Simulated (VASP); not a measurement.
SiGe:

```xyz
2
Lattice="3.2102 0.0000 0.0000 0.0000 3.2102 0.0000 0.0000 0.0000 3.2102" Properties=species:S:1:pos:R:3 pbc="T T T"
Ge    0.0000    0.0000    0.0000
Si    1.6051    1.6051    1.6051
```

The cell was built by a generator and needn't be a form met in nature.

Base run:

```yaml
Program: VASP 6.6.1
Functional: PBE
Potentials_or_basis: VASP PAW PBE potentials, release 64 (Ge_d, Si)
Cutoff: 520 eV
k_mesh: 6 × 6 × 6
Occupations: fermi-dirac, width 0.02 eV
Spin: no spin polarisation
```

Its results: band gap on the k mesh none (metal or under the smearing width); pressure 4.4 GPa.

Task: The run is repeated on the same cell with these changes: functional from PBE to HSE06; k mesh from 6 × 6 × 6 to 4 × 4 × 4. What comes out?

Result: Band gap on the k mesh none (metal or under the smearing width); pressure -2.3 GPa.

Several settings changed at once, so the effect can't be laid on one alone.

Caveats: some runs use coarse meshes; the PAW data sets were made with another functional, which shifts forces and pressure a little (some runs).

Not every run made on this cell is shown here.

Wall time of the runs with 2 atoms in the input: PBE single point, 3.6 s; HSE06 single point, 2.3 min. They ran on one MPI rank of Intel Xeon 6975P-C (Granite Rapids). Launch command: `mpirun -np 1 vasp_std > vasp.out`. This isn't a like-for-like benchmark. The hosts were shared, so the times are rough.
